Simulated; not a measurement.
# Polymorphs of Sr3Hf

The calculation used an electronic-structure code, DFT PBE, scalar-relativistic, plane waves, PAW. Settings: cutoff 420 eV, Γ-centred meshes spaced at most about 0.3 Å⁻¹, and about 0.25 Å⁻¹ or finer for metals (2π included), Gaussian smearing. No spin polarisation.

Energies over the elements count from the elements' standard structures at the same level, with no fitted energy shifts.

Temperature and zero-point effects are left out. Larger cells and other orderings weren't all tried, so the list isn't exhaustive. Spin–orbit coupling, which can matter for Hf, is left out.

Invented guesses were relaxed alike, and ends that match in structure were merged. ΔE counts from the first row. Coordination counts all near atoms (those within 1.25 times the shortest distance at each site). The ends were matched against large subsets of the Crystallography Open Database and the Materials Project, so a missing match doesn't prove that a structure is unreported.

| # | reached from | type and space group | atoms | Å³/atom | coordination | ΔE (meV/atom) | gap on mesh (eV) | in databases |
| --- | --- | --- | --- | --- | --- | --- | --- | --- |
| 1 | Ni3Sn (D0_19) type (P6_3/mmc) | Ni3Sn (D0_19), P6_3/mmc (No. 194) | 8 | 41.0 | Sr 12, Hf 12 | 0 | 0.00 | no match |
| 2 | TiAl3 (D0_22) type (I4/mmm) | TiAl3 (D0_22), I4/mmm (No. 139) | 4 | 40.4 | Sr 12, Hf 12 | 28 | 0.00 | no match |
| 3 | TbSn3 type (Pm-3m) | Cu3Au (L1_2), Pm-3m (No. 221) | 4 | 40.6 | Sr 12, Hf 12 | 41 | 0.00 | no match |

The lowest: Space group P6_3/mmc (No. 194), hexagonal, a = 7.857 Å, c = 6.129 Å. Around Sr lie 6 Sr at 3.73–3.88 Å, 4 Hf at 3.74–3.93 Å and 2 Sr at 4.13 Å; around Hf lie 12 Sr at 3.74–3.93 Å. Its energy over the elements is +0.61 eV/atom. The separate elements lie lower, so it is unstable against them. An observed structure of this formula, if there is one, may be missing.

```cif
data_structure
_symmetry_space_group_name_H-M 'P 1'
_symmetry_Int_Tables_number 1
_cell_length_a 7.8574
_cell_length_b 7.8574
_cell_length_c 6.1289
_cell_angle_alpha 90.000
_cell_angle_beta 90.000
_cell_angle_gamma 120.000
_cell_volume 327.70
loop_
_atom_site_label
_atom_site_type_symbol
_atom_site_fract_x
_atom_site_fract_y
_atom_site_fract_z
_atom_site_occupancy
Sr1 Sr 0.82472 0.64944 0.25000 1
Sr2 Sr 0.17528 0.82472 0.75000 1
Sr3 Sr 0.35056 0.17528 0.25000 1
Sr4 Sr 0.17528 0.35056 0.75000 1
Sr5 Sr 0.82472 0.17528 0.25000 1
Sr6 Sr 0.64944 0.82472 0.75000 1
Hf1 Hf 0.33333 0.66667 0.25000 1
Hf2 Hf 0.66667 0.33333 0.75000 1
```

The second: Space group I4/mmm (No. 139), tetragonal, a = 5.482 Å, c = 10.755 Å. Around Sr on a site of symmetry 4/mmm lie 8 Sr at 3.84 Å and 4 Hf at 3.88 Å; around Sr on a site of symmetry -4m2 lie 4 Hf at 3.84 Å and 8 Sr at 3.84–3.88 Å; Hf is surrounded by 12 Sr at 3.84–3.88 Å. Counting all near atoms, the first and the second both have Sr 12, Hf 12. Cells relaxed within their symmetry can be saddle points. Some types were kept out of the candidates beforehand, so the set may lack a known form.
